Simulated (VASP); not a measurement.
# W: band structure

W, Fm-3m (no. 225), 1 atom in the cell. PBE; PAW potentials W_sv (PBE set).

What the run is for: bands; Route: KPOINTS_OPT.

## Input

INCAR:
```
SYSTEM = W
ALGO     = Normal         ! electronic algorithm
EDIFF    = 1E-7           ! SCF threshold, eV
ENCUT    = 500            ! plane-wave cutoff, eV
GGA      = PE             ! functional
GGA_COMPAT= .False.      
ISMEAR   = 1              ! smearing method
LASPH    = .True.         ! aspherical terms in the spheres
LCHARG   = .False.        ! write CHGCAR
LMAXMIX  = 4              ! l up to which the mixer works
LREAL    = .False.        ! projectors in reciprocal space
LWAVE    = .False.        ! write WAVECAR
NBANDS   = 31             ! bands
NELM     = 120            ! most SCF steps
PREC     = Accurate       ! precision mode
SIGMA    = 0.05           ! smearing width, eV
```

KPOINTS:
```
Automatic mesh
0
Gamma
  18 18 18
  0 0 0
```

KPOINTS_OPT:
```
path GXWKGLUWLK,UX
12
line-mode
reciprocal
 0.0000000000  0.0000000000  0.0000000000  G
 0.5000000000  0.0000000000  0.5000000000  X

 0.5000000000  0.0000000000  0.5000000000  X
 0.5000000000  0.2500000000  0.7500000000  W

 0.5000000000  0.2500000000  0.7500000000  W
 0.3750000000  0.3750000000  0.7500000000  K

 0.3750000000  0.3750000000  0.7500000000  K
 0.0000000000  0.0000000000  0.0000000000  G

 0.0000000000  0.0000000000  0.0000000000  G
 0.5000000000  0.5000000000  0.5000000000  L

 0.5000000000  0.5000000000  0.5000000000  L
 0.6250000000  0.2500000000  0.6250000000  U

 0.6250000000  0.2500000000  0.6250000000  U
 0.5000000000  0.2500000000  0.7500000000  W

 0.5000000000  0.2500000000  0.7500000000  W
 0.5000000000  0.5000000000  0.5000000000  L

 0.5000000000  0.5000000000  0.5000000000  L
 0.3750000000  0.3750000000  0.7500000000  K

 0.6250000000  0.2500000000  0.6250000000  U
 0.5000000000  0.0000000000  0.5000000000  X
```

POSCAR:
```
W
1.0
    0.0000000000      2.0300000000      2.0300000000
    2.0300000000      0.0000000000      2.0300000000
    2.0300000000      2.0300000000      0.0000000000
W
1
Direct
    0.0000000000      0.0000000000      0.0000000000
```

Commands:
```
cat potpaw_PBE.64/W_sv/POTCAR > POTCAR
mpirun -np 1 vasp_std > vasp.out
```

## Result

- Smallest gap over path and mesh (eV): 0.000
- Fermi level (eV): 10.210

Limits: Spin-orbit coupling is off, though it shifts bands of the heavy elements by a tenth of an eV or more.

VASP 6.6.1 took 68 s on 1 core (AMD EPYC 9R45 (Zen 5)), a shared host.
